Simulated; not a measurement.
# SiC (Fm-3m): notebook

One crystal, SiC, is run at these levels: PBEsol, RPBE; tasks: relaxation of cell and atoms.

Everything below comes from runs of the program. Logs are shortened: lines on timing, memory, paths and dates and some standing lists are left out, and cuts for length are marked.

## (1) Starting point

The structure is cubic, space group Fm-3m (No. 225). Conventional cell: a = 4.835 Å, b = 4.835 Å, c = 4.835 Å, α = 90.00°, β = 90.00°, γ = 90.00°. Si (site symmetry m-3m) is surrounded by 6 C at 2.42 Å. C (site symmetry m-3m) is surrounded by 6 Si at 2.42 Å.

The cell was built by a generator and needn't be a form met in nature.

## (2) Relaxation of cell and atoms, PBEsol

Input file input.yaml:

```yaml
crystal:
  lattice:
    - [0.0, 2.41751191, 2.41751191]
    - [2.41751191, 0.0, 2.41751191]
    - [2.41751191, 2.41751191, 0.0]
  atoms:
    - { symbol: Si, position: [0.0, 0.0, 0.0] }
    - { symbol: C, position: [0.5, 0.5, 0.5] }
hamiltonian:
  xc: pbesol
  pseudopotentials: { kind: paw }
kpoints:
  mp_grid: { grid: [10, 10, 10] }
scf:
  occupations: { method: fermi_dirac, width: 0.05 }
output:
  forces: true
  stress: true
  eigenvalues: true
relax:
  f_tol: 0.01
  max_steps: 40
  cell: { stress_tol: 0.05 }
```

Potentials or basis: built-in PAW.

Command:

```bash
dft run input.yaml --threads 2 --pin off --max-ram 5632MiB --backend cpu --events-out ev --progress --plain --runs-dir out
```

Standard output:

```text
Warning: RAYON_NUM_THREADS=2 ignored (pool sized by the plan → 2); use --threads N
Engine: dft, aarch64-unknown-linux-gnu
Pseudopotentials: kind: paw
Pseudopotential: Si, paw, valence charge 4, recommended cutoff 420 eV (normal), Si.paw
Pseudopotential: C, paw, valence charge 4, recommended cutoff 420 eV (normal), C.paw
Functional definition: PBEsol
  exchange = pbesol_x
  correlation = pbesol_c
Crystal: 2 atoms, lattice volume = 28.258 Å³
Basis set: ecut = 420 eV, 537 PW (Γ), exchange–correlation on 48×48×48 points (8 copies of the dense FFT grid, shifted against one another)
Bands: 8, of which v1, the nominal top of the filled ones, is band 4 counted from 1 (3 counted from 0)
Symmetry: 48 space group operations
Space group: Fm-3m (ITA 225), of the structure as read, at distance tolerance 3.0e-5 Å
k-points: 47 of 1000
Non-local potential: Si, projectors of the file, l = 0: 2, l = 1: 2, l = 2: 2
Non-local potential: C, projectors of the file, l = 0: 2, l = 1: 2, l = 2: 1
PAW form: soft (Blöchl's): semilocal exchange-correlation on the pseudo side does not see the compensation charge
PAW frozen core: Si, regenerated for the run's functional, and the local potential with it (the file was generated under x = pbe(κ = 0.804, μ = 0.2195149727645171), c = pbe(β = 0.06672455060314922))
PAW frozen core: C, regenerated for the run's functional, and the local potential with it (the file was generated under x = pbe(κ = 0.804, μ = 0.2195149727645171), c = pbe(β = 0.06672455060314922))
PAW one-centre angular grid: Si, 110 points (default); XC on 64 Gauss nodes
PAW one-centre angular grid: C, 110 points (default); XC on 64 Gauss nodes
Initial density: superposition of atomic densities (neutral atoms: chi_scale 0, normalization atom), corrected by the library's trained network
Initial wavefunctions: pseudopotential atomic-orbital guess
Functional: x = pbesol(κ = 0.804, μ = 0.12345679012345678), c = pbesol(β = 0.046)
SCF iter   1: F=—  HF=-864.890571 eV  |F-HF|=—  |Δ(HF+E_count)|=         —  Δρ=5.21e-3  dr2=9.53e-3  ethr=1.77e-3  ⟨swp⟩=5.7  Hψ=2918  notcnv=0
preconditioner: auto → none  [metal: Δε(μ)=0.070 eV  Ē_g=9.985 eV  σ=0.050 eV  W_gap=0.33  n_scr=0 (ndim 8)  ℏωp=19.8 eV  f_vac=0.000  D(μ)=0.87/eV (n_scr^D=8)]
SCF iter   2: F=—  HF=-864.888192 eV  |F-HF|=—  |Δ(HF+E_count)|=   2.38e-3  Δρ=1.98e-3  dr2=1.31e-3  ethr=1.19e-4  ⟨swp⟩=1.0  Hψ=753  notcnv=0
SCF iter   3: F=—  HF=-864.887922 eV  |F-HF|=—  |Δ(HF+E_count)|=   2.70e-4  Δρ=1.85e-4  dr2=9.39e-6  ethr=1.63e-5  ⟨swp⟩=2.2  Hψ=554  notcnv=0
SCF iter   4: F=—  HF=-864.887924 eV  |F-HF|=—  |Δ(HF+E_count)|=   1.75e-6  Δρ=5.06e-5  dr2=3.34e-7  ethr=1.17e-7  ⟨swp⟩=1.6  Hψ=461  notcnv=0
iter 5 did not close the SCF: its close was put off for the readings that it lacked (scf_convergence_deferred on its scf_iter line)
SCF iter   5: F=-864.887924 eV  HF=-864.887924 eV  |F-HF|=1.08e-9  |Δ(HF+E_count)|=   2.16e-7  Δρ=2.21e-6  dr2=1.82e-9  ethr=4.18e-9  ⟨swp⟩=2.1  Hψ=563  notcnv=0
SCF iter   6: F=-864.887924 eV  HF=-864.887924 eV  |F-HF|=2.23e-11  |Δ(HF+E_count)|=  4.22e-10  Δρ=2.65e-7  dr2=3.04e-11  ethr=2.27e-11  ⟨swp⟩=1.4  Hψ=1100  notcnv=0
SCF 1 converged in 6 iterations: F = -864.887924 eV  dr2 = 3.04e-11
relax step   1: F+E_penalty+E_count = -864.88792407 eV  Δ(F+E_penalty+E_count) = +0.000e0 eV  max|allowed force component| = 2.909e-30 eV/Å  Δτ_max = 0.0000 Å  P = -41.204 GPa  Ω = 28.258 Å³  (6 SCF iters, dr2 threshold 1.00e-7 eV, accepted)
Crystal: 2 atoms, lattice volume = 24.323 Å³
Basis set: ecut = 420 eV, 531 PW (Γ), exchange–correlation on 48×48×48 points (8 copies of the dense FFT grid, shifted against one another)
Initial density: handed on by an earlier stage of this run
Initial wavefunctions: those handed on with the density
iter 1 solved again at ethr=1.97e-3 eV; its pass at ethr=3.10e-3 eV (dr2=1.57e-1 eV) is discarded
SCF iter   1: F=—  HF=-865.949798 eV  |F-HF|=—  |Δ(HF+E_count)|=         —  Δρ=2.14e-2  dr2=1.58e-1  ethr=1.97e-3  ⟨swp⟩=1.0  Hψ=3436  notcnv=0
preconditioner: auto → none  [metal: Δε(μ)=0.010 eV  Ē_g=11.225 eV  σ=0.050 eV  W_gap=0.05  n_scr=0 (ndim 8)  ℏωp=21.3 eV  f_vac=0.000  D(μ)=0.79/eV (n_scr^D=8)]
SCF iter   2: F=—  HF=-865.916562 eV  |F-HF|=—  |Δ(HF+E_count)|=   3.32e-2  Δρ=8.14e-3  dr2=2.31e-2  ethr=1.97e-3  ⟨swp⟩=2.0  Hψ=461  notcnv=0
SCF iter   3: F=—  HF=-865.911298 eV  |F-HF|=—  |Δ(HF+E_count)|=   5.26e-3  Δρ=5.12e-4  dr2=3.25e-5  ethr=2.89e-4  ⟨swp⟩=2.6  Hψ=675  notcnv=0
SCF iter   4: F=—  HF=-865.911318 eV  |F-HF|=—  |Δ(HF+E_count)|=   1.97e-5  Δρ=5.00e-5  dr2=8.25e-7  ethr=4.07e-7  ⟨swp⟩=2.5  Hψ=571  notcnv=0
iter 5 did not close the SCF: its close was put off for the readings that it lacked (scf_convergence_deferred on its scf_iter line)
SCF iter   5: F=-865.911318 eV  HF=-865.911318 eV  |F-HF|=4.66e-9  |Δ(HF+E_count)|=   1.84e-7  Δρ=6.53e-6  dr2=2.80e-9  ethr=1.03e-8  ⟨swp⟩=2.1  Hψ=507  notcnv=0
SCF iter   6: F=-865.911318 eV  HF=-865.911318 eV  |F-HF|=2.81e-11  |Δ(HF+E_count)|=   5.22e-9  Δρ=5.68e-7  dr2=2.44e-11  ethr=3.50e-11  ⟨swp⟩=1.2  Hψ=1142  notcnv=0
SCF 2 converged in 6 iterations: F = -865.911318 eV  dr2 = 2.44e-11
relax step   2: F+E_penalty+E_count = -865.91131760 eV  Δ(F+E_penalty+E_count) = -1.023e0 eV  max|allowed force component| = 8.751e-31 eV/Å  Δτ_max = 0.0000 Å  P = -41.340 GPa  Ω = 24.323 Å³  energy of the carried Pulay correction = +4.712e-3 eV  (6 SCF iters, dr2 threshold 2.00e-7 eV, accepted)
Crystal: 2 atoms, lattice volume = 20.772 Å³
[... 89 lines left out ...]
iter 5 did not close the SCF: its close was put off for the readings that it lacked (scf_convergence_deferred on its scf_iter line)
SCF iter   5: F=-867.397859 eV  HF=-867.397859 eV  |F-HF|=2.27e-13  |Δ(HF+E_count)|=  3.30e-12  Δρ=8.47e-8  dr2=3.49e-13  ethr=1.00e-12  ⟨swp⟩=1.1  Hψ=386  notcnv=0
SCF iter   6: F=-867.397859 eV  HF=-867.397859 eV  |F-HF|=3.41e-13  |Δ(HF+E_count)|=  3.41e-13  Δρ=2.02e-9  dr2=5.23e-16  ethr=1.00e-12  ⟨swp⟩=1.0  Hψ=940  notcnv=0
SCF 9 converged in 6 iterations: F = -867.397859 eV  dr2 = 5.23e-16
relax step   9: F+E_penalty+E_count = -867.39785917 eV  Δ(F+E_penalty+E_count) = -5.004e-5 eV  max|allowed force component| = 1.187e-29 eV/Å  Δτ_max = 0.0000 Å  P = +0.004 GPa  Ω = 16.427 Å³  energy of the carried Pulay correction = +3.531e-5 eV  (6 SCF iters, dr2 threshold 1.71e-7 eV, accepted)
iter 1 solved again at ethr=2.37e-8 eV; its pass at ethr=3.10e-3 eV (dr2=1.89e-6 eV) is discarded
SCF iter   1: F=—  HF=-867.397797 eV  |F-HF|=—  |Δ(HF+E_count)|=         —  Δρ=8.50e-6  dr2=1.75e-9  ethr=2.37e-8  ⟨swp⟩=3.2  Hψ=3991  notcnv=0
preconditioner: auto → none  [insulator: Δε(μ)=0.125 eV  Ē_g=15.119 eV  σ=0.050 eV  W_gap=0.52  n_scr=0 (ndim 8)  ℏωp=25.9 eV  f_vac=0.000  D(μ)=0.45/eV (n_scr^D=0)  ε∞_Penn≈3.9]
SCF iter   2: F=—  HF=-867.397796 eV  |F-HF|=—  |Δ(HF+E_count)|=   9.38e-7  Δρ=4.27e-6  dr2=3.80e-10  ethr=2.18e-11  ⟨swp⟩=2.1  Hψ=562  notcnv=0
iter 3 did not close the SCF: its close was put off for the readings that it lacked (scf_convergence_deferred on its scf_iter line)
SCF iter   3: F=-867.397796 eV  HF=-867.397796 eV  |F-HF|=0.00e0  |Δ(HF+E_count)|=  5.38e-10  Δρ=2.46e-7  dr2=3.47e-12  ethr=4.76e-12  ⟨swp⟩=2.0  Hψ=566  notcnv=0
iter 4 did not close the SCF: its close was put off for the readings that it lacked (scf_convergence_deferred on its scf_iter line)
SCF iter   4: F=-867.397796 eV  HF=-867.397796 eV  |F-HF|=0.00e0  |Δ(HF+E_count)|=  4.55e-13  Δρ=4.61e-8  dr2=5.35e-14  ethr=1.00e-12  ⟨swp⟩=1.0  Hψ=376  notcnv=0
iter 5 did not close the SCF: its close was put off for the readings that it lacked (scf_convergence_deferred on its scf_iter line)
SCF iter   5: F=-867.397796 eV  HF=-867.397796 eV  |F-HF|=0.00e0  |Δ(HF+E_count)|=    0.00e0  Δρ=5.32e-9  dr2=1.20e-15  ethr=1.00e-12  ⟨swp⟩=1.0  Hψ=376  notcnv=0
iter 6 did not close the SCF: its close was put off for the readings that it lacked (scf_convergence_deferred on its scf_iter line)
SCF iter   6: F=-867.397796 eV  HF=-867.397796 eV  |F-HF|=4.55e-13  |Δ(HF+E_count)|=    0.00e0  Δρ=5.19e-10  dr2=1.66e-17  ethr=1.00e-12  ⟨swp⟩=1.0  Hψ=376  notcnv=0
SCF iter   7: F=-867.397796 eV  HF=-867.397796 eV  |F-HF|=1.14e-13  |Δ(HF+E_count)|=    0.00e0  Δρ=1.14e-10  dr2=5.75e-19  ethr=1.00e-12  ⟨swp⟩=1.1  Hψ=947  notcnv=0
SCF 10 converged in 7 iterations: F = -867.397796 eV  dr2 = 5.75e-19
relax step  10: F+E_penalty+E_count = -867.39779639 eV  Δ(F+E_penalty+E_count) = +6.278e-5 eV  max|allowed force component| = 1.788e-29 eV/Å  Δτ_max = 0.0000 Å  P = +0.001 GPa  Ω = 16.427 Å³  stress off target by 1.42e-3 GPa  SCF on the basis re-selected at this cell (its energy is not comparable with the rows above)  (7 SCF iters)
basis re-selected at this cell: Δ(F+E_penalty+E_count) = +6.278e-5 eV, ΔP = -0.003 GPa vs the last step (what re-selecting the basis moved, of the pressure what is left beyond the Pulay correction that the steps carried, after the strain that the cell walked since its last selection, with what the two solves' SCF thresholds leave and, on support functions, any second-order correction that the steps lacked; it is no measure of the basis error at this ecutwfc). This SCF's stress stands 1.42e-3 GPa from its target on what of the cell is left free (relax.cell.stress_tol is 5.00e-2 GPa) and its largest allowed force component is 1.79e-29 eV/Å (relax.f_tol is 1.00e-2 eV/Å): within both
SCF converged after 7 iterations
Free energy (F): -867.397796 eV
Harris-Foulkes:  -867.397796 eV  (|F-HF|=1.14e-13)
Internal energy: -867.394267 eV  (E = F + TS)
E sigma→0 (E₀):  -867.396032 eV
Entropy (-TS):   -0.003529 eV (-1.764 meV/atom)
Fermi energy:    14.198040 eV
--- Per-component energies (eV) ---
  E_band       = 55.412483
  E_kinetic    = 139.879544
  E_local      = -52.089414  (includes V_loc(G=0)·N_el)
  E_nonlocal   = 49.898710
  E_hartree    = 19.042677
  E_xc         = -106.134975
  E_vxc        = -111.265826  (∫ρ·V_xc dr)
  E_paw        = -594.054770  (= ΣΔE_a)
  E_vpaw       = -9.095897  (= ΣTr[D̂ρ^β])
  E_aug_tail   = 0.000012  (compensation charges beyond the density's cutoff)
  E_ewald      = -323.988713
  E_core_change = 0.052661  (= ΣΔE_core)
  E_smearing   = -0.003529  (= −TS)
  E_closure    = 0.000000  (closes the sum)
  Σ components = -867.397796   (vs F -867.397796, Δ=0.00e0)
--- Forces (eV/Å), atoms counted from 1 ---
  atom   1  Si    -0.00000000     0.00000000     0.00000000
  atom   2  C      0.00000000    -0.00000000     0.00000000
  max |Σ_I F_I| component: 2.95e-29 eV/Å
--- Stress (GPa, compression-positive) ---
        0.001417      -0.000000      -0.000000
       -0.000000       0.001417      -0.000000
       -0.000000      -0.000000       0.001417
  P = ⅓ Tr σ = 0.0014 GPa (0.014 kbar)
--- Band table (eV; the first three rows and the last of 47) ---
  k-point 0: bands = ["-4.3618", "14.2321", "14.2321", "14.2321", "21.8993", "23.0888", "23.0888", "23.0888"]
  k-point 1: bands = ["-4.1167", "12.9469", "14.0809", "14.0809", "21.9756", "23.1431", "23.4346", "23.4346"]
  k-point 2: bands = ["-3.3857", "10.2173", "13.7466", "13.7466", "21.1742", "22.3853", "22.3853", "24.4694"]
  k-point 46: bands = ["3.2846", "5.5239", "6.9996", "7.2729", "18.0951", "21.9082", "23.1164", "25.9492"]
--- Relaxed structure (8 steps of the walk, 8 accepted, 2 SCFs on fresh bases) ---
  F+E_penalty+E_count = -867.39779639 eV   max|allowed force component| = 1.788e-29 eV/Å   (the final SCF, on the basis selected at the relaxed cell)
  cell:  # Å, volume = 16.4275 Å³
    - [-4.103366827474334e-33, 2.0176543804610865, 2.0176543804610865]
    - [2.0176543804610865, -7.057886045109488e-34, 2.0176543804610865]
    - [2.0176543804610865, 2.0176543804610865, -5.624813033188649e-34]
  atoms:
    - { symbol: Si, position: [-2.5932874122946154e-37, 5.186574827260087e-38, 6.742547271402347e-37] }
    - { symbol: C, position: [0.49999999999999994, 0.49999999999999994, 0.49999999999999994] }
```

Run time: 4 s. Hardware: 2 threads of Arm Neoverse V2, shared host; peak memory 0.28 GiB.

What came out:

- Free energy: -867.3978 eV
- Relaxed volume: 8.21 Å³/atom
- Relaxed cell: a = 2.853 Å, b = 2.853 Å, c = 2.853 Å, α = 60.00°, β = 60.00°, γ = 60.00°
- Space group after relaxing (to 0.05 Å): Fm-3m (No. 225)
- Energy gained by relaxing: 1254.9 meV/atom
- Ionic steps: 10
- Pressure after relaxing: 0.0 GPa
- Band gap on the k mesh: none (metal or under the smearing width)

The path:
| step | energy change (eV) | largest force (eV/Å) | volume (Å³) |
| --- | --- | --- | --- |
| 1 | 0.0000 | 0.0000 | 28.26 |
| 2 | -1.0234 | 0.0000 | 24.32 |
| 3 | -1.9015 | 0.0000 | 20.77 |
| 4 | -2.4587 | 0.0000 | 17.58 |
| 5 | -2.5123 | 0.0000 | 16.55 |
| 6 | -2.5129 | 0.0000 | 16.45 |
| 7 | -2.5129 | 0.0000 | 16.45 |
| 8 | -2.5099 | 0.0000 | 16.45 |
| 9 | -2.5099 | 0.0000 | 16.43 |
| 10 | -2.5099 | 0.0000 | 16.43 |

Final structure:
```
Si C
1.0
     0.00000    2.01765    2.01765
     2.01765    0.00000    2.01765
     2.01765    2.01765    0.00000
Si C
1 1
Cartesian
  0.0000 0.0000 0.0000
  2.0177 2.0177 2.0177
```

Caveat: the volume moved by over 15 %; the plane-wave basis is chosen anew once the cell has moved, so the energies of steps on either side of that aren't comparable; the pressure holds a Pulay correction of +0.3 GPa for the finite cutoff; the PAW data sets come from PBE, with cores solved anew for the run's functional, which leaves a small shift of forces and pressure.

## (3) Relaxation of cell and atoms, RPBE

input.yaml, as its differences from that of step 2:

```diff
@@ -9,3 +9,3 @@
 hamiltonian:
-  xc: pbesol
+  xc: rpbe
   pseudopotentials: { kind: paw }
```

Potentials or basis: built-in PAW.

Command:

```bash
dft run input.yaml --threads 2 --pin off --max-ram 5632MiB --backend cpu --events-out ev --progress --plain --runs-dir out
```

It took 4.1 s on 2 threads of Arm Neoverse V2, shared host; peak memory 0.28 GiB.

The run converged. Its results:

```
Free energy                            : -889.9762 eV
Relaxed volume                         : 8.50 Å³/atom
Relaxed cell                           : a = 2.886 Å, b = 2.886 Å, c = 2.886 Å, α = 60.00°, β = 60.00°, γ = 60.00°
Space group after relaxing (to 0.05 Å) : Fm-3m (No. 225)
Energy gained by relaxing              : 1058.4 meV/atom
Ionic steps                            : 10
Pressure after relaxing                : 0.0 GPa
Band gap on the k mesh                 : none (metal or under the smearing width)
```

The path:
```tsv
step	energy change (eV)	largest force (eV/Å)	volume (Å³)
1	0.0000	0.0000	28.26
2	-0.9120	0.0000	24.32
3	-1.6755	0.0000	20.77
4	-2.1056	0.0000	17.58
5	-2.1189	0.0000	17.07
6	-2.1190	0.0000	17.02
7	-2.1190	0.0000	17.02
8	-2.1167	0.0000	17.02
9	-2.1168	0.0000	17.00
10	-2.1168	0.0000	17.00
```

Final structure:
```xyz
2
Lattice="0.0000 2.0409 2.0409 2.0409 0.0000 2.0409 2.0409 2.0409 0.0000" Properties=species:S:1:pos:R:3 pbc="T T T"
Si    0.0000    0.0000    0.0000
C     2.0409    2.0409    2.0409
```

Levels at points of the mesh, in eV from the Fermi level:
```
             k point  band 1  band 2  band 3  band 4  band 5  band 6  band 7  band 8
  (0.00, 0.00, 0.00)  -18.15    0.07    0.07    0.07    7.12    8.99    8.99    8.99
 (0.00, 0.00, -0.50)  -13.09  -11.28   -0.93   -0.93    5.28    5.28    5.80    9.49
(0.00, -0.50, -0.50)  -11.39   -9.53   -4.14   -4.14   -0.96    2.69   14.67   14.67
```

Caveat: the volume moved by over 15 %; the plane-wave basis is chosen anew once the cell has moved, so the energies of steps on either side of that aren't comparable; the PAW data sets come from PBE, with cores solved anew for the run's functional, which leaves a small shift of forces and pressure.
